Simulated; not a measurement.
# P (diamond type): a single-point run

The task is a single-point run on P (diamond type). The structure is shown as the input types it.

Method: Kohn-Sham DFT, with the functional, basis and potentials that each input names (as first typed).

## Step 1: The starting structure

It takes space group Fd-3m (No. 227, cubic). The conventional cell has a = 5.095 Å, b = 5.095 Å, c = 5.095 Å, α = 90.00°, β = 90.00°, γ = 90.00°. Around P (site symmetry -43m) lie 4 P at 2.21 Å.

Coordinates:

```cif
data_structure
_symmetry_space_group_name_H-M 'P 1'
_symmetry_Int_Tables_number 1
_cell_length_a 3.6026
_cell_length_b 3.6026
_cell_length_c 3.6026
_cell_angle_alpha 60.000
_cell_angle_beta 60.000
_cell_angle_gamma 60.000
_cell_volume 33.06
loop_
_atom_site_label
_atom_site_type_symbol
_atom_site_fract_x
_atom_site_fract_y
_atom_site_fract_z
_atom_site_occupancy
P1 P 0.87500 0.87500 0.87500 1
P2 P 0.12500 0.12500 0.12500 1
```

## Step 2: Running it

input.yaml

```yaml
crystal:
  lattice:
    - [0.0, 2.5474101896, 2.5474101896]
    - [2.5474101896, 0.0, 2.5474101896]
    - [2.5474101896, 2.5474101896, 0.0]
  atoms:
    - { symbol: P, position: [-0.125, -0.125, -0.125] }
    - { symbol: P, position: [0.125, 0.125, 0.125] }
kpoints:
  mp_grid: { grid: [12, 12, 12] }
scf:
  occupations: { method: fermi_dirac, width: 0.1 }
  max_iter: 100
hamiltonian:
  xc: pbe
  pseudopotentials: { kind: paw }
  hubbard: { sites: [{ species: P, l: p, u_eff: 40.0 }] }
output:
  forces: true
  stress: true
  eigenvalues: true
  populations: true
```

Launch:

```console
dft run input.yaml --threads 1 --pin off --max-ram 2048MiB --backend cpu --events-out ev --progress --plain --runs-dir out
```

Q: Will this input give a usable result? If not, why, and what should change?

The run converged and reported no error, with warnings (filled band counts differ across k points). Convergence says nothing about whether the input makes sense.

In the input, hamiltonian.hubbard.sites is [{species: P, l: p, u_eff: 40.0}]. The Hubbard parameter is far from any physical value.

To check: delete hamiltonian.hubbard.sites.

Of two timed runs behind this (inputs of 2 atoms), the shorter took 1.3 s of wall time and the longer 2 s, on one thread of Arm Neoverse V2. The hosts were shared, and the program was a development build.
